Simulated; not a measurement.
## Li$_{4}$Cu$_{2}$Sb, a cell with a point defect

```
CELL_PARAMETERS angstrom
-3.16301 6.43941 3.20515
3.19344 0.00829 3.21900
3.23259 3.26993 -0.03087
ATOMIC_POSITIONS crystal
Cu 0.38221 0.14235 0.75023
Cu 0.86202 0.61221 0.76815
Sb 0.51934 0.51087 0.95519
Li 0.12157 0.37234 0.27161
Li 0.61974 0.87019 0.26162
Li 0.23378 0.76023 0.47962
Li 0.75190 0.22422 0.52058
```

Method: PBEsol, no spin polarisation; PAW, plane waves to 420 eV, 3×5×5 (shifted by 0.5, 0, 0.5 steps) mesh, cold occupations (width 0.1012 eV), atoms fixed.

(1) What does the stress say?

(2) Which atom feels the largest force, and which way?

(3) What is the formation energy?

(4) Metal or insulator?

Origin: a cell with a point defect, so it need not be a known compound. Caveats: the k mesh is coarse if the cell is a metal.

## Answers

(1) The pressure is -3.6 GPa (compression positive), so with the atoms held at these fractions the cell would first shrink; the forces are large, so a full relaxation may end otherwise.

(2) The largest is on Sb3: 1.18 eV/Å, components (1.01, -0.11, -0.60). It makes 144° with the line to a nearest neighbour, Cu2 at 2.54 Å, pointing away from it.

(3) 0.01 eV an atom against the elements' usual phases (free molecules for gases, crystals otherwise, with no correction for O₂ or N₂), too near zero to call. Relaxing would lower it.

(4) It is a metal, with about 2 states/eV a cell as the mean within 0.25 eV of the Fermi level, mostly Li s (34 %), Cu s (30 %) and Sb p (13 %).

The run behind this (7 atoms in its input) took 28 s on 2 threads (processor not recorded). The command was `dft run input.yaml --threads 2 --pin off --max-ram 2560MiB --backend cpu --events-out ev --progress --plain --runs-dir out`. The program was a development build.
